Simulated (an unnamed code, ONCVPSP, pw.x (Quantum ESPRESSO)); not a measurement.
**Which Pa potential is closest to all-electron in the bcc crystal?**

All use PBE, scalar-relativistic, no spin, cutoffs from each file’s atomic test, pw.x 7.5; 13³ k-points, Fermi–Dirac smearing 0.01 Ry. Δ is the rms difference from all-electron LAPW of the E(V) curves that follow from fits to the pressures, over ±6 % in volume. Mesh and smearing are coarse and serve the comparison alone. The files are a selection: those with a ghost or negative overlap were mostly not run, and those with noisy or unconverged pressures or nearly equal Δ are left out.

All-electron: a0 = 3.683 Å (V0 = 24.98 Å³/atom), B0 = 88.9 GPa.

(1) Rank them by Δ, smallest first.
A. optimised norm-conserving Vanderbilt (ONCV), ONCVPSP 4.0.1.1 (patched build), PBE; core [Xe] 4f14 5d10, reference 5f2 6s2 6p6 6d1; waves: 6s: rc 2.65 bohr, ncon 5, nbas 8, qcut 3.7 1/bohr, 2 projectors, debl 0.6 Ha; 6p: rc 3.00 bohr, ncon 4, nbas 8, qcut 5.8 1/bohr, 2 projectors, debl 0.7 Ha; 6d: rc 4.00 bohr, ncon 4, nbas 9, qcut 4.6 1/bohr, 2 projectors, debl 3.4 Ha; 5f: rc 2.15 bohr, ncon 4, nbas 9, qcut 8.3 1/bohr, 2 projectors, debl 0.6 Ha; local part: polynomial inside 2.05 bohr (lpopt 5, dvloc0 -1 Ha); core correction: none. In the s channel the program set the typed energies aside and used -2.151, 0.050 Ha. In the p channel the program set the typed energies aside and used -1.293, 0.050 Ha.
B. optimised norm-conserving Vanderbilt (ONCV), ONCVPSP 4.0.1.1 (patched build), PBE; core [Xe] 4f14 5d10, reference 5f2 6s2 6p6 6d1 7s2; waves: 6s+7s: rc 2.75 bohr, ncon 4, nbas 8, qcut 4.9 1/bohr, 2 projectors; 6p: rc 2.60 bohr, ncon 4, nbas 9, qcut 6.5 1/bohr, 2 projectors, debl 2.9 Ha; 6d: rc 3.55 bohr, ncon 4, nbas 9, qcut 3.8 1/bohr, 2 projectors, debl 0.7 Ha; 5f: rc 1.90 bohr, ncon 3, nbas 8, qcut 8.8 1/bohr, 2 projectors, debl 1.3 Ha; local part: polynomial inside 1.20 bohr (lpopt 3, dvloc0 6 Ha); core correction: Teter function, fcfact 2, rcfact 1.75.
C. optimised norm-conserving Vanderbilt (ONCV), ONCVPSP 4.0.1.1 (patched build), PBE; core [Xe] 4f14 5d10, reference 5f2 6s2 6p6 6d1 7s2; waves: 6s+7s: rc 2.85 bohr, ncon 4, nbas 8, qcut 3.2 1/bohr, 2 projectors; 6p: rc 2.55 bohr, ncon 4, nbas 8, qcut 5.1 1/bohr, 2 projectors, debl 0.9 Ha; 6d: rc 4.00 bohr, ncon 4, nbas 8, qcut 4 1/bohr, 2 projectors, debl 3.5 Ha; 5f: rc 1.75 bohr, ncon 4, nbas 9, qcut 11.4 1/bohr, 2 projectors, debl 0.3 Ha; local part: polynomial inside 1.65 bohr (lpopt 3, dvloc0 2 Ha); core correction: Teter function fitted to the true core (icmod 2), fcfact 0.6.
D. optimised norm-conserving Vanderbilt (ONCV), ONCVPSP 4.0.1.1 (patched build), PBE; core [Xe] 4f14 5d10, reference 5f2 6s2 6p6 6d1 7s1.5 7p0.5; waves: 6s+7s: rc 2.85 bohr, ncon 5, nbas 9, qcut 3.6 1/bohr, 2 projectors; 6p+7p: rc 3.00 bohr, ncon 4, nbas 9, qcut 4.2 1/bohr, 2 projectors; 6d: rc 4.00 bohr, ncon 5, nbas 9, qcut 3.5 1/bohr, 2 projectors, debl 3.6 Ha; 5f: rc 2.05 bohr, ncon 4, nbas 8, qcut 9.3 1/bohr, 1 projector; local part: polynomial inside 1.65 bohr (lpopt 5, dvloc0 0 Ha); core correction: none.

Answers

(1) A (1.9 meV/atom), B (3.0 meV/atom), C (5.2 meV/atom), D (9.3 meV/atom).

Timing: 4 of the runs behind this (ONCVPSP) needed 8.4 to 9.6 s of wall time each, on one thread of Arm Neoverse N1. Launch command: `oncvpsp.x < Pa.dat > Pa.out`. The machines were shared with other jobs.
